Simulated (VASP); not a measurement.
# CdS: relaxation of the cell

CdS, P6_3mc (no. 186), 4 atoms in the cell. PBEsol; PAW potentials Cd, S (PBE set).

The cell is changed on purpose: volume scaled by 1.06.

What the run is for: cell; Relaxation passes: 3.

## Input

INCAR.step1:
```
ALGO = Normal
EDIFF = 1E-7
EDIFFG = -0.002
EFERMI = MIDGAP
ENCUT = 720
GGA = PS
GGA_COMPAT = F
IBRION = 2
ISIF = 3
ISMEAR = 0
KPAR = 2
LASPH = T
LCHARG = F
LREAL = F
LWAVE = F
NELM = 120
NELMIN = 4
NSW = 80
POTIM = 0.5
PREC = Accurate
SIGMA = 0.03
```

INCAR.step4, as INCAR.step1 but for:
```
- EDIFFG = -0.002
- IBRION = 2
- ISIF = 3
- NELMIN = 4
- NSW = 80
- POTIM = 0.5
+ ISIF = 2
```

KPOINTS:
```
Automatic mesh
0
Gamma
  8 8 4
  0 0 0
```

POSCAR.step1:
```
CdS
1.0
    4.2313932131      0.0000000000      0.0000000000
   -2.1156966065      3.6644940159      0.0000000000
    0.0000000000      0.0000000000      6.8691315847
Cd S
2 2
Direct
    0.6666666667      0.3333333333      0.5000000000
    0.3333333333      0.6666666667      0.0000000000
    0.6666666667      0.3333333333      0.8750000000
    0.3333333333      0.6666666667      0.3750000000
```

Commands (each step's output is kept before the next begins):
```
cat potpaw_PBE.64/Cd/POTCAR potpaw_PBE.64/S/POTCAR > POTCAR
cp INCAR.step1 INCAR
cp POSCAR.step1 POSCAR
mpirun -np 2 vasp_std > vasp.out
cp CONTCAR POSCAR
mpirun -np 2 vasp_std > vasp.out
cp CONTCAR POSCAR
mpirun -np 2 vasp_std > vasp.out
cp CONTCAR POSCAR
cp INCAR.step4 INCAR
mpirun -np 2 vasp_std > vasp.out
```

## Result

- Volume (A^3): 99.500
- Pressure left (GPa): 0.00
- Ionic steps: 14
- SCF steps in all: 141

Ionic steps, the passes one after another, each with its plane waves set up anew:

| Step | Energy (eV) | Largest force (eV/A) | Volume (A^3/atom) | Pressure (GPa) | SCF steps |
|---|---|---|---|---|---|
| 1 | -13.55097 | 0.0554 | 26.6280 | -3.55 | 16 |
| 2 | -13.62813 | 0.0141 | 24.4159 | 1.18 | 11 |
| 3 | -13.63468 | 0.0266 | 24.8669 | 0.01 | 9 |
| 4 | -13.63465 | 0.0274 | 24.9014 | -0.07 | 7 |
| 5 | -13.63477 | 0.0059 | 24.9036 | -0.07 | 6 |
| 6 | -13.63477 | 0.0053 | 24.9036 | -0.07 | 4 |
| 7 | -13.63480 | 0.0042 | 24.8646 | 0.02 | 7 |
| 8 | -13.63480 | 0.0044 | 24.8697 | 0.01 | 6 |
| 9 | -13.63481 | 0.0044 | 24.8704 | 0.01 | 5 |
| 10 | -13.63482 | 0.0044 | 24.8725 | 0.00 | 6 |
| 11 | -13.63482 | 0.0045 | 24.8731 | 0.00 | 5 |
| 12 | -13.63483 | 0.0010 | 24.8749 | -0.00 | 5 |
| 13 | -13.63449 | 0.0009 | 24.8749 | -0.00 | 18 |
| 14 | -13.63449 | 0.0009 | 24.8749 | -0.00 | 18 |

The volume after each pass is 24.8749, 24.8749, 24.8749 A^3/atom.

VASP 6.6.1 took 464 s on 2 cores (AMD EPYC 7R43 (Zen 3)), a shared host.
